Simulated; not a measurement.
## Ti started on a B site and a B vacancy, 5.84 Å apart on the ideal sites in zincblende BAs, 63 atoms, charge +1

Level of theory: DFT, PBEsol, PAW, plane waves.

Command:

```sh
dft run in.yaml --threads 8 --pin off --max-ram 118750MiB --runs-dir r --events-out ev --progress --plain --backend cuda --devices 0, --max-vram 170GiB
```

The input less its lattice and atoms (starting moments on atoms near the defect: 1 μB in all):

```yaml
crystal:
  symmetry: { detect: false }
kpoints:
  mp_grid: { grid: [1, 1, 1], shift: [0.25, 0.25, 0.25] }
hamiltonian:
  xc: pbesol
total_charge: 1
magnetization:
  spin_polarized: true
scf:
  occupations: { method: fermi_dirac, width: 0.01 }
relax:
  f_tol: 0.03
  max_steps: 80
  escape_saddle: false
  adjacent_minimum: "off"
output:
  forces: true
  eigenvalues: true
  populations: true
  charged_corrections: { epsilon: 9.8 }
```

Start:

```
B Ti As
1.0
     9.53576    0.00000    0.00000
     0.00000    9.53576    0.00000
     0.00000    0.00000    9.53576
B Ti As
30 1 32
Direct
  0.00098 0.99896 0.00024
  0.00115 0.00085 0.49933
  0.99948 0.50337 0.99985
  0.00427 0.49755 0.50611
  0.50133 0.99739 0.00152
  0.49658 0.00274 0.49923
  0.49723 0.50135 0.99808
  0.24884 0.24852 0.50050
  0.25092 0.74753 0.00130
  0.25031 0.75285 0.49847
  0.74848 0.25102 0.00360
  0.74911 0.24605 0.49977
  0.74943 0.74635 0.99970
  0.75395 0.74792 0.49816
  0.25131 0.00295 0.25108
  0.24641 0.00120 0.74872
  0.24935 0.49948 0.24993
  0.24983 0.49783 0.75067
  0.75042 0.00057 0.24575
  0.74945 0.00137 0.74953
  0.74831 0.50032 0.24940
  0.75274 0.49686 0.75277
  0.00158 0.25031 0.24801
  0.99755 0.25051 0.74846
  0.99764 0.74585 0.25350
  0.00344 0.74859 0.74568
  0.49879 0.24786 0.24716
  0.50098 0.25027 0.75133
  0.50079 0.74875 0.25311
  0.50017 0.74949 0.75068
  0.49976 0.50000 0.50259
  0.12389 0.12505 0.12551
  0.12288 0.12515 0.62083
  0.12227 0.62532 0.12649
  0.12700 0.62621 0.62531
  0.62460 0.12677 0.12807
  0.62283 0.12681 0.62265
  0.62491 0.62427 0.12501
  0.62598 0.62583 0.62365
  0.37456 0.37378 0.12351
  0.37248 0.37403 0.62636
  0.37627 0.87599 0.12933
  0.37315 0.87905 0.62487
  0.87654 0.37315 0.12698
  0.87325 0.37549 0.62102
  0.87771 0.87506 0.12331
  0.87292 0.87084 0.62467
  0.38146 0.12583 0.37710
  0.37205 0.12478 0.87550
  0.37207 0.62553 0.37888
  0.37245 0.62458 0.87764
  0.87925 0.12314 0.37541
  0.86960 0.12390 0.87895
  0.87512 0.62439 0.37875
  0.87732 0.62732 0.87506
  0.12470 0.37580 0.37553
  0.12407 0.37770 0.87538
  0.12353 0.87356 0.37474
  0.12668 0.87599 0.87420
  0.62422 0.37525 0.37353
  0.62381 0.37236 0.87793
  0.62794 0.87162 0.37447
  0.62879 0.87456 0.87658
```

Steps:

| step | energy less the first (eV) | largest force component (eV/Å) |
| --- | --- | --- |
| start | 0.000 | 4.760 |
| 1 | -4.053 | 1.423 |
| 2 | -4.771 | 0.694 |
| 3 | -4.981 | 0.791 |
| 4 | -5.276 | 0.887 |
| 5 | -5.584 | 0.745 |
| 6 | -5.853 | 0.421 |
| 7 | -5.975 | 0.228 |
| 8 | -6.000 | 0.069 |
| 9 | -6.006 | 0.031 |
| 10 | -6.010 | 0.036 |
| 11 | -6.037 | 0.117 |
| 12 | -6.127 | 0.181 |
| 13 | -6.216 | 0.155 |
| 14 | -6.229 | 0.059 |
| 15 | -6.230 | 0.019 |

A structure on the way, about -4.77 eV from the start:

```xyz
63
Lattice="9.5358 0.0000 0.0000 0.0000 9.5358 0.0000 0.0000 0.0000 9.5358" Properties=species:S:1:pos:R:3 pbc="T T T"
B     9.5313    9.5275    9.5341
B     0.0057    0.0100    4.7753
B     0.0153    4.7618    0.0154
B     0.0115    4.7672    4.7743
B     4.7686    0.0101    0.0058
B     4.7660    0.0138    4.7752
B     4.7573    4.7510    0.0442
B     2.3360    2.3310    4.7653
B     2.3863    7.1486    0.0013
B     2.3517    7.2185    4.7918
B     7.1512    2.3795    0.0011
B     7.2182    2.3517    4.7947
B     7.1513    7.1526    0.0118
B     7.1932    7.1915    4.7698
B     2.4001    0.0327    2.3513
B     2.3882    0.0041    7.1739
B     2.3853    4.7400    2.3275
B     2.3424    4.7524    7.2454
B     7.1510    0.0119    2.3766
B     7.1532    9.5298    7.1614
B     7.2062    4.7861    2.3359
B     7.1862    4.7586    7.1974
B     0.0238    2.3994    2.3633
B     0.0051    2.3770    7.1684
B     0.0142    7.1583    2.3760
B     9.5342    7.1497    7.1656
B     4.7415    2.3718    2.3228
B     4.7739    2.3350    7.2328
B     4.7894    7.2018    2.3388
B     4.7562    7.1844    7.1975
Ti    4.7003    4.6833    4.6895
As    1.1678    1.1864    1.1558
As    1.1739    1.1644    5.9747
As    1.1935    5.9499    1.1796
As    1.1774    5.9632    5.9813
As    5.9497    1.1872    1.1746
As    5.9709    1.1813    5.9740
As    5.9642    5.9596    1.1822
As    6.0565    6.0628    6.0614
As    3.4978    3.4938    1.1020
As    3.4043    3.3999    6.1620
As    3.5805    8.3732    1.1587
As    3.5778    8.3651    5.9787
As    8.3697    3.5753    1.1620
As    8.3657    3.5809    5.9809
As    8.3376    8.3451    1.1956
As    8.3679    8.3659    5.9636
As    3.5837    1.1990    3.5711
As    3.5307    1.1715    8.4119
As    3.4033    6.1608    3.4173
As    3.5889    5.9460    8.3800
As    8.3774    1.1593    3.5733
As    8.3409    1.1868    8.3478
As    8.3586    5.9744    3.5768
As    8.3597    5.9559    8.3679
As    1.2056    3.5823    3.5706
As    1.1499    3.5251    8.4068
As    1.1586    8.3870    3.5741
As    1.1947    8.3424    8.3529
As    6.1667    3.3961    3.4039
As    5.9527    3.5835    8.3737
As    5.9627    8.3569    3.5800
As    5.9558    8.3620    8.3622
```

End:

```
B Ti As
1.0
     9.53576    0.00000    0.00000
     0.00000    9.53576    0.00000
     0.00000    0.00000    9.53576
B Ti As
30 1 32
Cartesian
  0.0112 0.0092 0.0117
  0.0259 0.0244 4.7973
  0.0156 4.7967 0.0146
  9.5349 4.7983 4.8156
  4.7979 0.0136 0.0146
  4.8000 9.5332 4.8155
  4.7837 4.7821 0.0555
  2.3680 2.3666 4.8109
  2.4136 7.1702 0.0139
  2.4048 7.2047 4.7957
  7.1719 2.4119 0.0139
  7.2064 2.4036 4.7960
  7.1624 7.1608 0.0301
  7.1658 7.1641 4.8343
  2.3961 0.0183 2.3510
  2.4185 0.0152 7.1868
  2.3803 4.8052 2.3493
  2.4053 4.7714 7.2209
  7.1755 0.0161 2.4140
  7.1667 0.0142 7.1724
  7.1974 4.7956 2.3951
  7.1546 4.8206 7.1732
  0.0207 2.3946 2.3505
  0.0174 2.4169 7.1874
  0.0176 7.1741 2.4141
  0.0156 7.1651 7.1722
  4.8067 2.3780 2.3485
  4.7722 2.4041 7.2216
  4.7975 7.1955 2.3952
  4.8222 7.1526 7.1728
  3.7109 3.7100 3.6526
  1.2057 1.2030 1.1484
  1.1972 1.1955 6.0099
  1.1975 5.9958 1.1930
  1.2106 5.9747 5.9932
  5.9975 1.1957 1.1927
  5.9760 1.2091 5.9934
  5.9765 5.9747 1.2234
  5.9197 5.9173 5.9215
  3.4850 3.4841 1.0326
  3.6063 3.6047 6.0811
  3.6095 8.3592 1.1949
  3.6116 8.3500 6.0104
  8.3614 3.6077 1.1947
  8.3522 3.6098 6.0110
  8.3547 8.3533 1.2130
  8.3604 8.3589 5.9781
  3.5945 1.1089 3.5872
  3.5673 1.1784 8.3988
  3.6004 6.0976 3.6117
  3.6169 5.9762 8.3794
  8.3739 1.1835 3.6005
  8.3533 1.2063 8.3610
  8.3554 5.9936 3.6176
  8.3474 5.9775 8.3523
  1.1106 3.5930 3.5870
  1.1812 3.5660 8.3991
  1.1851 8.3722 3.6008
  1.2080 8.3513 8.3608
  6.0989 3.5994 3.6125
  5.9778 3.6152 8.3795
  5.9954 8.3535 3.6176
  5.9791 8.3454 8.3521
```

The run converged.

Time: 19 s of wall time on one NVIDIA GB200 with 8 processor threads, on a host shared with other runs; peak host memory 1.9 GiB.

(1) How much energy did the relaxation gain, and which atom moved most?

The moment started at 1 μB and ended at 1.0 μB; no other spin state is shown. The one k point has no symmetry partners, which can distort the end along one axis.

Answers

(1) 6.23 eV in 15 steps, from a start with small random displacements; atom 31 (Ti) moved 1.88 Å, the median atom 0.06 Å (drift of the whole cell removed).
